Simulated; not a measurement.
BeI2 (CdCl2 type), relaxed with r2SCAN+rVV10, was run under altered settings. All numbers are computed, without spin polarisation but where a row says otherwise.

```
CELL_PARAMETERS angstrom
1.91696 1.10676 6.67558
-1.91696 1.10676 6.67558
0.00000 -2.21352 6.67558
ATOMIC_POSITIONS crystal
Be 0.00000 0.00000 0.00000
I 0.25770 0.25770 0.25770
I 0.74230 0.74230 0.74230
```

The base run's other keys:
```yaml
kpoints:
  mp_grid: { grid: [6, 6, 6] }
hamiltonian:
  xc: pbe
scf:
  occupations: { method: fixed }
  n_extra_bands: 4
```

It takes 6 iterations with 1673 plane waves at 420 eV and 32 k points, and leaves a mean stress of +0.73 GPa. The gap over this mesh is 2.156 eV.

Outcomes, with energy and stress as changes against the base:

| setting | outcome | ΔF (meV/atom) | Δ mean stress (GPa) | gap on the mesh (eV) | iterations |
| --- | --- | --- | --- | --- | --- |
| scf.occupations: methfessel_paxton 0.5 | converged, warned | 0.0 | 0.00 | 2.156 | 6 |
| kpoints.mp_grid.grid: [1, 1, 8] | converged, warned | +1358 | +10.70 | 2.753 | 7 |
| kpoints.mp_grid.grid: [3, 3, 3] | converged | +98 | +1.25 | 2.916 | 6 |
| scf.eigensolver.kind: dense | cut off | – | – | – | 1 |
| kpoints.mp_grid.shift: [0.5, 0.5, 0.5] | converged | 0.0 | 0.00 | 2.190 | 6 |
| scf.mixing.ndim: 2 | converged | 0.0 | 0.00 | 2.156 | 7 |
| hamiltonian.dispersion: d2 | refused | – | – | – | – |
| kpoints.mp_grid.grid: [1, 1, 1] | converged | +4404 | +33.29 | 3.834 | 8 |
| scf.max_iter: 5 | not converged | – | – | – | 5 |
| scf.convergence.dr2_threshold: 0.0001 | converged, warned | 0.0 | 0.0 | 2.156 | 6 |
| hamiltonian.xc: pbesol | converged | – | -1.84 | 2.120 | 6 |
| hamiltonian.xc: hse6 | refused | – | – | – | – |

A dash marks a value that wasn't obtained or can't be compared. «Cut off» means the job's short time limit, which needn't be the setting's fault. Stress is positive in compression. Its mean hides that meshes of lower symmetry stress the axes unequally.

- scf.occupations: methfessel_paxton 0.5. Energy, stress and gap stay within 1 meV an atom, 0.1 GPa and 0.005 eV of the base. The term −TS is +0.4 meV an atom, of a sign that arises since this scheme's broadening is partly negative. Warned: smearing energy in gap.
- kpoints.mp_grid.grid: [1, 1, 8]. The free energy moves by +1358 meV an atom, the mean stress by +10.70 GPa (single components by up to 27.4) and the gap on the mesh by +0.597 eV (to 2.753). The mesh breaks the crystal's symmetry, so the stress, and any force that symmetry no longer fixes, lose it too. The gap changes mostly because other points are sampled; a mesh that misses a band edge overestimates it. The mesh is too coarse. Warned: symmetry narrowed by mesh.
- kpoints.mp_grid.grid: [3, 3, 3]. The free energy moves by +98 meV an atom, the mean stress by +1.25 GPa and the gap on the mesh by +0.759 eV (to 2.916). The gap changes mostly because other points are sampled; a mesh that misses a band edge overestimates it. The mesh is too coarse.
- scf.eigensolver.kind: dense. It was cut off at its time limit, after 1 iteration (the base needs 6).
- hamiltonian.dispersion: d2. The program doesn't start. Error: YAML parse error: line 14 column 15: hamiltonian.dispersion: `d2` is not `none`, `rvv10`, `d3bj`, `d3bjatm`, `d4` or a map `{method: …, s8: …, a1: …, a2_bohr: …}` (numbers without units, a2 in bohr) or `{method: …, functional: …}`
- kpoints.mp_grid.grid: [1, 1, 1]. The free energy moves by +4404 meV an atom, the mean stress by +33.29 GPa and the gap on the mesh by +1.678 eV (to 3.834). The gap changes mostly because other points are sampled; a mesh that misses a band edge overestimates it. The mesh is too coarse.
- scf.max_iter: 5. No converged result was reached. It stopped after 5 iterations; the base needs 6. Nothing that it printed is a property of the solid. Error: did not converge after 5 iterations: dr2 = 2.00e-7 (threshold 1.00e-7), under the density mixer `msr1`, which `scf.mixing.algorithm: auto` chose by the deck's other keys (type `scf.mixing.algorithm: msr1` to keep it) […]
- scf.convergence.dr2_threshold: 0.0001. It converges in 6 iterations, as the base does. Even so loose a threshold leaves the results unchanged here, which can't be counted on. Warned: force scf threshold loose, stress scf threshold loose.
- hamiltonian.xc: pbesol. The mean stress moves by -1.84 GPa and the gap on the mesh by -0.037 eV (to 2.120). It's another functional on the same cell, so totals aren't comparable.
- hamiltonian.xc: hse6. The input is refused before any iteration. Error: YAML parse error: line 13 column 7: hamiltonian.xc: unknown variant `hse6`, expected one of […]

Within 1 meV an atom, 0.1 GPa and 0.005 eV of the base stay: scf.occupations: methfessel_paxton 0.5; scf.mixing.ndim: 2; scf.convergence.dr2_threshold: 0.0001.

Spin-orbit coupling is left out, which matters wherever the heavy atoms make up the band edges.

Cost: 11 of the runs behind this (inputs of 3 atoms; 2 unconverged or failed) lasted 0.92 to 66 s of wall time each (median 2 s), on 4 threads (processor not recorded). Among them: PBE single point, 2.7 s. Launch command: `dft run input.yaml --threads 4 --pin off --max-ram 3686MiB --backend cpu --events-out ev --progress --plain --runs-dir out`. The program was a development build.
